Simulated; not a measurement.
# AgF: the band gap up the ladder of functionals

One table from this session's results is given with a row withheld; the runs are named, their logs left out.

Program: an electronic-structure code. PAW datasets, plane waves. Simulation only: spin-unpolarised, and no claim that this is the phase found in nature.

### The system as given

The cell was relaxed beforehand with r2SCAN.

In-plane lattice: a = 3.869 Å, b = 3.869 Å, γ = 120.0°; thickness between the outer nuclei 0.00 Å. Ag has 3 F at 2.23 Å; F has 3 Ag at 2.23 Å.

The structure in full:

```cif
data_structure
_symmetry_space_group_name_H-M 'P 1'
_symmetry_Int_Tables_number 1
_cell_length_a 3.8694
_cell_length_b 3.8694
_cell_length_c 24.6000
_cell_angle_alpha 90.000
_cell_angle_beta 90.000
_cell_angle_gamma 120.000
_cell_volume 318.97
loop_
_atom_site_label
_atom_site_type_symbol
_atom_site_fract_x
_atom_site_fract_y
_atom_site_fract_z
_atom_site_occupancy
Ag1 Ag 0.33333 0.66667 0.33333 1
F1 F 0.66667 0.33333 0.33333 1
```
The sheet repeats along a and b alone.

Set-up of the first run:

input.yaml reads:

```yaml
crystal:
  lattice:
    - [3.8694004437, 0.0, 0.0]
    - [-1.9347002218, 3.3509990816, 0.0]
    - [0.0, 0.0, 24.6]
  atoms:
    - { symbol: Ag, position: [0.3333333333, 0.6666666667, 0.3333333333] }
    - { symbol: F, position: [0.6666666667, 0.3333333333, 0.3333333333] }
  periodic: [true, true, false]
kpoints:
  mp_grid: { grid: [12, 12, 1] }
  band_path:
    path:
      - [0, 0, 0]
      - [0.5, 0, 0]
      - [0.3333333333333, 0.3333333333333, 0]
      - [0, 0, 0]
    npoints: 10
hamiltonian:
  xc: pbe
scf:
  occupations: { method: fermi_dirac, width: 0.02 }
  n_extra_bands: 4
output:
  forces: true
  stress: true
  eigenvalues: true
```

The run is started by

```
dft run input.yaml --threads 2 --pin off --max-ram 29491MiB --backend cpu --events-out ev --progress --plain --runs-dir out
```

Among the steps run: PBE band path; Single point with r2SCAN; HSE06; PBE+SOC at the same geometry; PBE0 at the same geometry; LDA at the same geometry; Single point with HSE06+SOC; r2SCAN0; LC-ωPBE.

One table of the session follows, with a row left open; its other results are not shown here.

```
    level  gap (eV)
      PBE      1.06
   r2SCAN      1.49
    HSE06      2.85
  PBE+SOC      0.89
     PBE0      3.62
      LDA      0.91
HSE06+SOC      2.68
  r2SCAN0      3.92
  LC-ωPBE         ?
```

**Question.** Estimate the row for LC-ωPBE.

**Answer.** gap (eV): 8.43. In the column «gap (eV)» it is the highest.

Meshes: PBE 12×12×1, r2SCAN 12×12×1, HSE06 6×6×1, PBE+SOC 12×12×1, PBE0 6×6×1, LDA 12×12×1, HSE06+SOC 6×6×1, r2SCAN0 6×6×1, LC-ωPBE 6×6×1.

What this shows: The gap runs from 0.89 eV (PBE+SOC) to 8.43 eV (LC-ωPBE). PBE reaches 37 % of the HSE06 value, and r2SCAN 52 %. PBE0 lies 0.77 eV above HSE06, which differs from it by screening the long-range exchange.

Caveats from the session: Warnings in the runs' records: stress exchange threshold loose, stress scf threshold loose, xc potential rough in thin density.

Timing: 9 timed runs behind this (inputs of 2 atoms) needed 4.9 to 55 s of wall time each (median 26 s), on 2 threads of AMD EPYC 7R13 (Zen 3), plus one NVIDIA H100 GPU for 6 of the runs. For example: LDA single point, 4.9 s on 2 threads; PBE band structure, 6.4 s on 2 threads; r2SCAN single point, 12 s on 2 threads; LC-wPBE single point, 27 s on one NVIDIA H100 GPU, with 2 threads; r2SCAN0 single point, 29 s on one NVIDIA H100 GPU, with 2 threads; PBE0 single point, 48 s on one NVIDIA H100 GPU, with 2 threads. This isn't a like-for-like benchmark. The hosts were shared, and the program was a development build.
